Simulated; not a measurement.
Theory: DFT PBE, scalar-relativistic, plane waves, PAW. Settings: cutoff 420 eV, Γ-centred meshes spaced at most about 0.3 Å⁻¹ (2π included), Gaussian smearing. No spin polarisation.

Temperature and zero-point effects are left out.

Two relaxed structures of Mg3S2O:

A.

```cif
data_structure
_symmetry_space_group_name_H-M 'Cmmm'
_symmetry_Int_Tables_number 65
_cell_length_a 4.9608
_cell_length_b 11.4285
_cell_length_c 3.4956
_cell_angle_alpha 90.000
_cell_angle_beta 90.000
_cell_angle_gamma 90.000
_cell_volume 198.18
loop_
_atom_site_label
_atom_site_type_symbol
_atom_site_symmetry_multiplicity
_atom_site_Wyckoff_symbol
_atom_site_fract_x
_atom_site_fract_y
_atom_site_fract_z
_atom_site_occupancy
Mg1 Mg 2 b 0.50000 0.00000 0.00000 1
Mg2 Mg 4 j 0.00000 0.12417 0.50000 1
S1 S 4 j 0.00000 0.34707 0.50000 1
O1 O 2 a 0.00000 0.00000 0.00000 1
```

B.

```cif
data_structure
_symmetry_space_group_name_H-M 'Ama2'
_symmetry_Int_Tables_number 40
_cell_length_a 14.0594
_cell_length_b 5.2410
_cell_length_c 5.2464
_cell_angle_alpha 90.000
_cell_angle_beta 90.000
_cell_angle_gamma 90.000
_cell_volume 386.58
loop_
_atom_site_label
_atom_site_type_symbol
_atom_site_symmetry_multiplicity
_atom_site_Wyckoff_symbol
_atom_site_fract_x
_atom_site_fract_y
_atom_site_fract_z
_atom_site_occupancy
Mg1 Mg 8 c 0.39607 0.74391 0.08862 1
Mg2 Mg 4 b 0.75000 0.85417 0.99082 1
S1 S 8 c 0.58742 0.74474 0.10144 1
O1 O 4 b 0.75000 0.21639 0.12901 1
```

Question: Which is lower in energy, and by how much?

Answer: B is lower, by 128 meV/atom. A has space group Cmmm (No. 65), 16.5 Å³/atom and a gap of 1.87 eV on its mesh; B has S and O ordered on rock salt sites, space group Ama2 (No. 40), 16.1 Å³/atom and a gap of 3.27 eV. Counting O or S atoms around Mg (for each partner element, those within 1.25 times its shortest distance or 1.15 times the sum of covalent radii, where it is the nearest in units of that sum or under 1.3; a plus sign parts groups by distance over the sum of covalent radii; a slash parts the counts of unlike sites), A has Mg 5/4+2 and B has Mg 4/6. In A, around Mg on a site of symmetry mmm lie 4 S at 2.47 Å and 2 O at 2.48 Å; S is surrounded by 5 Mg at 2.47–2.55 Å; O is surrounded by 4 Mg at 2.25 Å and 2 Mg at 2.48 Å; 1 more site not described. In B, Mg on a site of symmetry 1 has 1 O at 2.08 Å and 5 S at 2.57–2.70 Å; S is surrounded by 6 Mg at 2.43–2.70 Å; O is surrounded by 4 Mg at 2.03–2.08 Å; 1 more site not described. Origin: A, invented; B, invented, then shaken at random and relaxed again.

Kohn–Sham gaps at this level usually fall short of measured ones. Cells relaxed within their symmetry can be saddle points.
